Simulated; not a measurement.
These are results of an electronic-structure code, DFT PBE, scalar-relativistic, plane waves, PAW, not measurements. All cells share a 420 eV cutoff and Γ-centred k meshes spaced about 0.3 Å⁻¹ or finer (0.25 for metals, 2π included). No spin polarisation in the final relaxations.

Temperature and zero-point effects are left out. All come from trial cells, and lower structures may exist.

**Question.** Which of these relaxed structures of LiHf4Br2 is the lowest in energy?
A.

```
Li Hf Br
1.0
     3.95653    0.00000    0.00000
     0.00000    3.95653    0.00000
     0.00000    0.00000   11.86541
Li Hf Br
1 4 2
Cartesian
  1.9783 1.9783 0.0000
  1.9783 0.0000 8.1910
  0.0000 1.9783 3.6744
  1.9783 1.9783 5.9327
  0.0000 0.0000 5.9327
  1.9783 0.0000 1.6411
  0.0000 1.9783 10.2243
```

B.

```
Li Hf Br
1.0
     3.22134    0.00000    0.00000
    -1.61067    2.78976    0.00000
     0.00000    0.00000   17.03363
Li Hf Br
1 4 2
Cartesian
  0.0000 0.0000 17.0209
  1.6107 0.9299 2.5968
  1.6107 0.9299 14.4306
  1.6107 0.9299 9.9792
  1.6107 0.9299 7.0606
  0.0000 1.8598 4.7687
  0.0000 0.0000 12.2623
```

C.

```
Li Hf Br
1.0
     7.84134    0.00000    0.00000
     0.00000    3.27616    0.00000
    -3.85597    0.00000    7.04566
Li Hf Br
1 4 2
Direct
  0.00000 0.00000 0.00000
  0.44866 0.00000 0.17758
  0.24060 0.50000 0.83232
  0.55134 0.00000 0.82242
  0.75940 0.50000 0.16768
  0.00000 0.00000 0.50000
  0.50000 0.50000 0.50000
```

**Answer.** C. It has space group P2/m (No. 10); the next, A, with space group P-4m2 (No. 115), lies 98 meV/atom higher. Counting Hf or Li atoms around Br (for each partner element, those within 1.25 times its shortest distance or 1.15 times the sum of covalent radii, where it is the nearest in units of that sum or under 1.3; a plus sign parts groups by distance over the sum of covalent radii), the lowest has Br 4 and the next has Br 2+4.

Spin–orbit coupling, which can matter for Hf, is left out. In P2/m, P-4m2, P3m1 an odd number of electrons in the primitive cell allows no gap without spin; a larger cell or a magnetic state could open one. A magnetic state wasn't ruled out in cells without spin, among them P2/m, P-4m2, P3m1. Cells relaxed within their symmetry can be saddle points. Some types were kept out of the candidates beforehand, so the set may lack a known form.

Run times: 6 of the runs behind this (inputs of 7 atoms; 2 unconverged or failed) lasted 80 s to 8.8 min of wall time each (median 4.9 min), on one thread of Arm Neoverse V2. Launch command: `dft run input.yaml --threads 1 --pin off --max-ram 2560MiB --backend cpu --events-out ev --progress --plain --runs-dir out`. The hosts were shared, and the program was a development build.
